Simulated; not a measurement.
Cd3SO2: competing structures

Computed with DFT PBE, scalar-relativistic, plane waves, PAW. All cells share a 420 eV cutoff and Γ-centred k meshes spaced at most about 0.3 Å⁻¹ (about 0.25 or finer for metals, 2π included). No spin polarisation.

Energies over the elements count from the elements' standard structures at the same level (O₂ as a molecule), with no fitted energy shifts.

These are static total energies at zero pressure. Larger cells and other orderings weren't all tried, so the list isn't exhaustive. The k mesh leaves some 4 meV/atom of noise in the energy of each metallic cell. Kohn–Sham gaps at this level usually fall short of measured ones. The zero gap of Imm2, P3m1, Pm, Immm, P-3m1 may come from the functional, which often closes small gaps. The reference form of S is held partly by dispersion forces, which this level lacks.

Invented guesses were relaxed alike, and ends that match in structure were merged. ΔE counts from the first row. Coordination counts O or S atoms around Cd (for each partner element, those within 1.25 times its shortest distance or 1.15 times the sum of covalent radii, where it is the nearest in units of that sum or under 1.3; a plus sign parts groups by distance over the sum of covalent radii; a slash parts the counts of unlike sites). The ends were matched against large subsets of the Crystallography Open Database and the Materials Project, so a missing match doesn't prove that a structure is unreported.

```
#                         reached from  type and space group  atoms  Å³/atom  coordination  ΔE (meV/atom)  gap on mesh (eV)  in databases
1  a cell proposed by chemical analogy       Cmc2_1 (No. 36)     12     19.4          Cd 4              0              0.27      no match
2  a cell proposed by chemical analogy         Imm2 (No. 44)      6     19.4          Cd 4             22              0.00      no match
3  a cell proposed by chemical analogy        P3m1 (No. 156)      6     19.6          Cd 4             66              0.00      no match
4                    Fe2AsS3 type (Pm)            Pm (No. 6)      6     17.8        Cd 4/5             91              0.00      no match
5  a cell proposed by chemical analogy         Immm (No. 71)      6     15.9      Cd 2+4/6            102              0.00      no match
6                 K3BrCl2 type (P-3m1)       P-3m1 (No. 164)      6     15.8          Cd 6            107              0.00      no match
```

The lowest: Space group Cmc2_1 (No. 36), orthorhombic, a = 11.541 Å, b = 6.600 Å, c = 6.116 Å. Around Cd on a site of symmetry 1 lie 3 O at 2.22–2.23 Å and 1 S at 2.56 Å; around Cd on a site of symmetry m lie 2 O at 2.22 Å and 2 S at 2.57–2.58 Å; around S lie 4 Cd at 2.56–2.58 Å; O is surrounded by 4 Cd at 2.22–2.23 Å. Its energy over the elements is −0.877 eV/atom. It lies below the elements, which doesn't yet make it stable against other compounds or structures. An observed structure of this formula, if there is one, may be missing.

```cif
data_structure
_symmetry_space_group_name_H-M 'Cmc2_1'
_symmetry_Int_Tables_number 36
_cell_length_a 11.5406
_cell_length_b 6.6003
_cell_length_c 6.1158
_cell_angle_alpha 90.000
_cell_angle_beta 90.000
_cell_angle_gamma 90.000
_cell_volume 465.85
loop_
_atom_site_label
_atom_site_type_symbol
_atom_site_symmetry_multiplicity
_atom_site_Wyckoff_symbol
_atom_site_fract_x
_atom_site_fract_y
_atom_site_fract_z
_atom_site_occupancy
Cd1 Cd 8 b 0.68520 0.85292 0.36047 1
Cd2 Cd 4 a 0.00000 0.20205 0.91889 1
S1 S 4 a 0.00000 0.18117 0.49711 1
O1 O 8 b 0.67221 0.83506 0.99653 1
```

The second: Space group Imm2 (No. 44), orthorhombic, a = 3.814 Å, b = 11.489 Å, c = 5.326 Å. Around Cd on a site of symmetry m lie 3 O at 2.22–2.25 Å and 1 S at 2.56 Å; Cd on a site of symmetry mm2 has 2 O at 2.22 Å and 2 S at 2.54 Å; around S lie 4 Cd at 2.54–2.56 Å; O is surrounded by 4 Cd at 2.22–2.25 Å. Counting O or S atoms around Cd, the first and the second both have Cd 4. Cells relaxed within their symmetry can be saddle points. Some structure types and database cells were kept out of the candidates from the start, so a known form may be missing.
